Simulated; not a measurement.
**Structure optimisation: cobalt, simple cubic**

These are results of DFT, RPBE, plane waves (420 eV) with PAW, scalar-relativistic, not measurements. The PAW files were generated under PBE, with cores re-solved for the functional.

k-point mesh 12×12×12, Fermi-Dirac smearing 0.05 eV, starting moments 1.70, -1.70 μB. Cell and atoms relax.

Starting structure:

```yaml
crystal:
  lattice:
    - [0.0, 2.286848805, 2.286848805]
    - [2.286848805, 0.0, 2.286848805]
    - [2.286848805, 2.286848805, 0.0]
  atoms:
    - { symbol: Co, position: [0.0, 0.0, 0.0], spin: 1.7 }
    - { symbol: Co, position: [0.5, 0.5, 0.5], spin: -1.7 }
hamiltonian:
  xc: rpbe
  pseudopotentials:
    kind: paw
    paw:
      Co: "pseudopotentials/Co.paw"
basis:
  ecutwfc: 420
  fft_grid_basis: typed
kpoints:
  mp_grid: { grid: [12, 12, 12], shift: [0, 0, 0] }
magnetization:
  spin_polarized: true
scf:
  occupations: { method: fermi_dirac, width: 0.05 }
relax:
  max_steps: 60
  f_tol: 0.01
  cell: {}
output:
  write_density: true
  write_potential: true
  elf: true
  volumetric_format: npy
```

Q: What cell does the relaxation end in?

A: Pm-3m with a = 2.303 Å; 12.21 Å³ per atom against 11.96 at the start (2.1 %).

Q: How much energy does the relaxation gain?

A: 2.8 meV per atom.

Path of the relaxation (the plane waves are chosen anew near the end, which can shift the energy a little):

```
step  E − E(final) (meV/atom)  V (Å³/atom)  P (GPa)  max force (eV/Å)
   0                     2.81       11.959     3.68             0.000
   1                     0.77       12.087     1.76             0.000
   2                     0.19       12.206     0.06             0.000
   3                     0.20       12.210     0.00             0.000
   4                     0.00       12.210     0.01             0.000
```

Q: Which magnetic state does it end in?

A: non-magnetic.

Run time: the RPBE relaxation behind this (2 atoms in its input) took 7.1 s of wall time on 2 threads of Intel Xeon 6975P-C (Granite Rapids). Launch command: `dft run input.yaml --threads 2 --pin off --max-ram 5120MiB --backend cpu --events-out ev --progress --plain --runs-dir out`. The host was shared, so the time is rough. The program was a development build.
